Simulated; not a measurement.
Here is an unrelaxed guess for CuSn₅.

```xyz
6
Lattice="3.3048 0.0000 0.0000 -1.6524 2.8620 0.0000 0.0000 0.0000 16.1901" Properties=species:S:1:pos:R:3 pbc="T T T"
Cu    0.0000    0.0000    8.0951
Sn    1.6524    0.9540   10.7934
Sn    0.0000    1.9080    5.3967
Sn    1.6524    0.9540    2.6984
Sn    0.0000    0.0000    0.0000
Sn    0.0000    1.9080   13.4918
```

All numbers below come from DFT PBE, scalar-relativistic, plane waves, PAW. Plane waves to 420 eV, a k mesh through Γ of 6×6×1 on the computed 6-atom cell and Gaussian smearing (0.10 eV); no spin polarisation.

The zero of energy is the elements' standard structures at the same level; no fitted shifts are applied. The references include grey tin.

**Question.** Estimate its pressure, forces and energy as it stands.

**Answer.** The pressure is 1.5 GPa (the mean over three directions, positive in compression), the largest force is 1.10 eV/Å, and the energy is +0.33 eV/atom against the elements. The shortest distance is 3.30 Å.

**Question.** How much does it gain on relaxing, and where does it end?

**Answer.** Relaxing gains about 0.23 eV/atom (the start's value is from the coarse mesh, so the gain is rough) in 18 ionic steps and ends at +0.10 eV/atom on the finer mesh. The symmetry stays P-3m1 (No. 164). The volume per atom stays near 25.4 Å³. The shortest distance goes from 3.30 Å (Cu–Sn, Cu–Cu and Sn–Sn) to 2.73 Å (Cu–Sn). The ratio c/a of the conventional cell changes by a factor of 0.84. Conventional cell: a = 3.499 Å, c = 14.373 Å. Cu is surrounded by 6 Sn at 2.73 Å; Sn on a site of symmetry 3m has 3 Cu at 2.73 Å and 9 Sn at 3.33–3.50 Å; around Sn on a second site of symmetry 3m lie 12 Sn at 3.33–3.50 Å; 1 more site not described.

The last run used a 12×12×4 mesh (in the run's order of axes) for its 6-atom cell and Gaussian smearing of 0.10 eV. The relaxation can't lower the symmetry of the start. Symmetry constrained the relaxation, so the result can be a saddle point.

Wall-clock times with 6 atoms in the input, where recorded: PBE single point, 3.4 s; PBE cell relaxation (3 runs), 24 s to 5.1 min each. They ran on one thread of Arm Neoverse V2. Launch command: `dft run input.yaml --threads 1 --pin off --max-ram 2560MiB --backend cpu --events-out ev --progress --plain --runs-dir out`. This isn't a like-for-like benchmark. The hosts were shared, and the program was a development build.
